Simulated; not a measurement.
# rocksalt-structured WP

Computed with an electronic-structure code (plane waves, PAW, 420 eV cutoff): PBE, scalar-relativistic, no spin polarisation, Γ-centred 12×12×12 mesh, 0.05 eV Gaussian smearing; PAW files: the program's generated set soft_2.

```cif
data_structure
_symmetry_space_group_name_H-M 'Fm-3m'
_symmetry_Int_Tables_number 225
_cell_length_a 4.9657
_cell_length_b 4.9657
_cell_length_c 4.9657
_cell_angle_alpha 90.000
_cell_angle_beta 90.000
_cell_angle_gamma 90.000
_cell_volume 122.45
loop_
_atom_site_label
_atom_site_type_symbol
_atom_site_symmetry_multiplicity
_atom_site_Wyckoff_symbol
_atom_site_fract_x
_atom_site_fract_y
_atom_site_fract_z
_atom_site_occupancy
W1 W 4 b 0.50000 0.00000 0.00000 1
P1 P 4 a 0.00000 0.00000 0.00000 1
```

The start was a prototype's sites filled with these elements. The Crystallography Open Database lists the compound in space group Pnma, so this is a trial structure.

The cell above was scaled in volume, its shape and atoms being fixed by the lattice's symmetry. Energies are counted from the cell above.

```
V (Å³/atom)  ΔE (meV/atom)  P (GPa)
      14.46              ?        ?
      14.69           17.0      9.2
      15.00            4.1      4.4
      15.31            0.0      0.0
      15.61            3.8     -3.9
      15.92           14.6     -7.4
      16.38           42.6    -12.0
      16.84           82.8    -15.9
```

Q: Fill in the withheld row.

A: ΔE (meV/atom): 33.0, P (GPa): 13.2.

Q: What do the points give for the equilibrium volume, the bulk modulus and its pressure derivative (third-order Birch–Murnaghan)?

A: V0 = 15.31 Å³/atom, B0 = 206 GPa, B0′ = 4.4.

B0·V0 = 206.0 GPa × 15.31 Å³ = 19.68 eV/atom sets the scale: near the minimum ΔE ≈ ½ B0 V0 x², with x = V/V0 − 1, and a pressure of 2.1 GPa squeezes the volume by about 1 %. At the ends of the curve: x = −5.5 % predicts 29.8 meV/atom and the run gives 33.0; x = +10.0 % predicts 98.3 meV/atom and the run gives 82.8. Compression costs more and expansion less than the parabola says, since the crystal stiffens as it shrinks; B0′ measures that.

These numbers lack spin–orbit coupling. The cell is a metal with an odd number of electrons, and spin polarisation wasn't tried. A displaced or strained copy of the relaxed cell lay 2.5 meV/atom lower, so the structure isn't a true minimum at this level, unless the mesh, which matters in a metal, makes it so.

Run times: 9 of the runs behind this (PBE single point; inputs of 2 atoms) took 0.85 to 9.3 s of wall time each (median 0.94 s), on 2 threads of Arm Neoverse V2. Launch command: `dft run input.yaml --threads 2 --pin off --max-ram 2662MiB --backend cpu --events-out ev --progress --plain --runs-dir out`. The hosts were shared, and the program was a development build.
